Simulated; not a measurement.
An input:

```yaml
crystal:
  lattice:
    - [2.9358559451, 0.0, 0.0]
    - [-1.4679279726, 2.5425258303, 0.0]
    - [0.0, 0.0, 4.6416239676]
  atoms:
    - { symbol: Ti, position: [0.3333333333, 0.6666666667, 0.25] }
    - { symbol: Ti, position: [0.6666666667, 0.3333333333, 0.75] }
hamiltonian:
  xc: r2scan
  pseudopotentials:
    kind: paw
    paw:
      Ti: "pseudopotentials/Ti.paw"
basis:
  ecutwfc: 500
  fft_grid_basis: typed
kpoints:
  mp_grid: { grid: [12, 12, 7], shift: [0, 0, 0] }
magnetization:
  spin_polarized: false
scf:
  occupations: { method: gaussian, width: 0.1 }
  lower_state_search: "off"
output:
  stress: true
```

and its output:

```
Engine: dft, x86_64-unknown-linux-gnu
Pseudopotentials: kind: paw
Pseudopotential: Ti, paw, valence charge 12, recommended cutoff 500 eV (meta_gga) 
Functional definition: r2SCAN
  parameter k0 = 0.174
  parameter k1 = 0.065
  parameter a1 = 4.9479
  exchange = r2scan_x(k0 = k0, k1 = k1, a1 = a1)
  correlation = r2scan_c
Crystal: 2 atoms, lattice volume = 34.647 Å³
Basis set: ecut = 500 eV, 881 PW (Γ), exchange–correlation on 96×96×144 points (64 copies of the dense FFT grid, shifted against one another)
Bands: 16, of which v1, the nominal top of the filled ones, is band 12 counted from 1 (11 counted from 0)
Symmetry: 24 space group operations
Space group: P63/mmc (ITA 194), of the structure as read, at distance tolerance 3.3e-5 Å
k-points: 76 of 1008
Non-local potential: Ti, projectors of the file, l = 0: 3, l = 1: 2, l = 2: 3, l = 3: 1
PAW form: soft (Blöchl's): semilocal exchange-correlation on the pseudo side does not see the compensation charge
PAW frozen core: Ti, regenerated for the run's functional (the file was generated under x = pbe(κ = 0.804, μ = 0.2195149727645171), c = pbe(β = 0.06672455060314922))
PAW one-centre angular grid: Ti, 590 points (default); XC on 160 Gauss nodes
Initial density: superposition of atomic densities (neutral atoms: chi_scale 0, normalization atom), corrected by the library's trained network
Initial wavefunctions: pseudopotential atomic-orbital guess
Functional: x = r2scan, c = r2scan; τ floored in thin density (d = 2e-4 eV/Å³)
SCF iter   1: F=-5008.693766 eV  HF=-5008.699558 eV  |F-HF|=5.79e-3  |Δ(HF+E_count)|=         —  Δρ=1.67e-2  dr2=8.64e-2  dr2_τ=1.57e-2  ethr=1.77e-3  ⟨swp⟩=3.5  Hψ=5397  notcnv=0
SCF iter   2: F=-5008.740256 eV  HF=-5008.742978 eV  |F-HF|=2.72e-3  |Δ(HF+E_count)|=   4.34e-2  Δρ=5.93e-3  dr2=1.05e-2  dr2_τ=8.14e-4  ethr=3.60e-4  ⟨swp⟩=2.8  Hψ=3163  notcnv=0  defer=6
SCF iter   3: F=-5008.743838 eV  HF=-5008.743291 eV  |F-HF|=5.47e-4  |Δ(HF+E_count)|=   3.13e-4  Δρ=1.61e-3  dr2=3.72e-4  dr2_τ=1.02e-4  ethr=4.37e-5  ⟨swp⟩=3.0  Hψ=2629  notcnv=0  defer=6
SCF iter   4: F=-5008.743906 eV  HF=-5008.743877 eV  |F-HF|=2.83e-5  |Δ(HF+E_count)|=   5.86e-4  Δρ=3.55e-4  dr2=1.69e-5  dr2_τ=2.16e-6  ethr=1.55e-6  ⟨swp⟩=2.0  Hψ=2227  notcnv=0  defer=6
SCF iter   5: F=-5008.743909 eV  HF=-5008.743909 eV  |F-HF|=2.06e-8  |Δ(HF+E_count)|=   3.12e-5  Δρ=2.04e-5  dr2=7.51e-8  dr2_τ=8.08e-9  ethr=7.05e-8  ⟨swp⟩=2.0  Hψ=1964  notcnv=0  defer=6
SCF iter   6: F=-5008.743909 eV  HF=-5008.743909 eV  |F-HF|=6.40e-10  |Δ(HF+E_count)|=   2.47e-8  Δρ=4.16e-6  dr2=3.45e-9  dr2_τ=2.42e-10  ethr=3.13e-10  ⟨swp⟩=2.0  Hψ=4400  notcnv=0
SCF 1 converged in 6 iterations: F = -5008.743909 eV  dr2 = 3.45e-9
SCF converged after 6 iterations
Free energy (F): -5008.743909 eV
Harris-Foulkes:  -5008.743909 eV  (|F-HF|=6.40e-10)
Internal energy: -5008.735241 eV  (E = F + TS)
E sigma→0 (E₀):  -5008.739575 eV
Entropy (-TS):   -0.008668 eV (-4.334 meV/atom)
Fermi energy:    13.464209 eV
--- Per-component energies (eV) ---
  E_band       = -340.507708
  E_kinetic    = 544.783215
  E_local      = -1616.050537  (includes V_loc(G=0)·N_el)
  E_nonlocal   = 14.462785
  E_hartree    = 661.745549
  E_xc         = -185.700979
  E_vxc        = -265.412863  (∫ρ·V_xc dr)
  E_paw        = -2113.332153  (= ΣΔE_a)
  E_vpaw       = -360.027574  (= ΣTr[D̂ρ^β])
  E_aug_tail   = 0.000172  (compensation charges beyond the density's cutoff)
  E_vtau       = 18.243534  (kinetic-family band-sum trace: ∫τ·v_τ [+ j·A + Jᵃ·Aᵃ] dr)
  E_ewald      = -2314.136379
  E_core_change = -0.506914  (= ΣΔE_core)
  E_smearing   = -0.008668  (= −TS)
  E_closure    = 0.000000  (closes the sum)
  Σ components = -5008.743909   (vs F -5008.743909, Δ=0.00e0)
--- Stress (GPa, compression-positive) ---
       -0.063938       0.000000       0.000000
        0.000000      -0.063938       0.000000
        0.000000       0.000000      -0.205462
  P = ⅓ Tr σ = -0.1111 GPa (-1.111 kbar)
```

Command:

```sh
dft run input.yaml --threads 1 --pin off --max-ram 3584MiB --backend cpu --events-out ev --progress --plain --runs-dir out
```

On 1 thread of Intel(R) Xeon(R) Platinum 8259CL CPU @ 2.50GHz (Skylake/Cascade Lake) (shared host) this took about 8.4 s of wall time and 8.4 s of CPU time.
